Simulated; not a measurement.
**Structure optimisation: sodium, fcc**

All numbers below come from DFT, BLYP, plane waves (420 eV) with PAW, scalar-relativistic. (PAW data from PBE, frozen cores regenerated.)

k-point mesh 10×10×10, Fermi-Dirac smearing 0.1 eV, no spin polarisation. Cell and atoms relax.

Starting structure:

```yaml
crystal:
  lattice:
    - [0.0, 2.6615832179, 2.6615832179]
    - [2.6615832179, 0.0, 2.6615832179]
    - [2.6615832179, 2.6615832179, 0.0]
  atoms:
    - { symbol: Na, position: [0.0, 0.0, 0.0] }
hamiltonian:
  xc: blyp
  pseudopotentials:
    kind: paw
    paw:
      Na: "pseudopotentials/Na.paw"
basis:
  ecutwfc: 420
  fft_grid_basis: typed
kpoints:
  mp_grid: { grid: [10, 10, 10], shift: [0, 0, 0] }
magnetization:
  spin_polarized: false
scf:
  occupations: { method: fermi_dirac, width: 0.1 }
relax:
  max_steps: 60
  f_tol: 0.01
  cell: {}
```

Problem. What cell does the relaxation end in?

Solution. Fm-3m with a = 5.309 Å; 37.42 Å³ per atom against 37.71 at the start (-0.8 %).

Problem. How much energy does the relaxation gain?

Solution. 0.0 meV per atom.

Time and hardware: the BLYP relaxation behind this needed 1.9 s (wall time) on 2 threads (processor not recorded). The program was a development build.
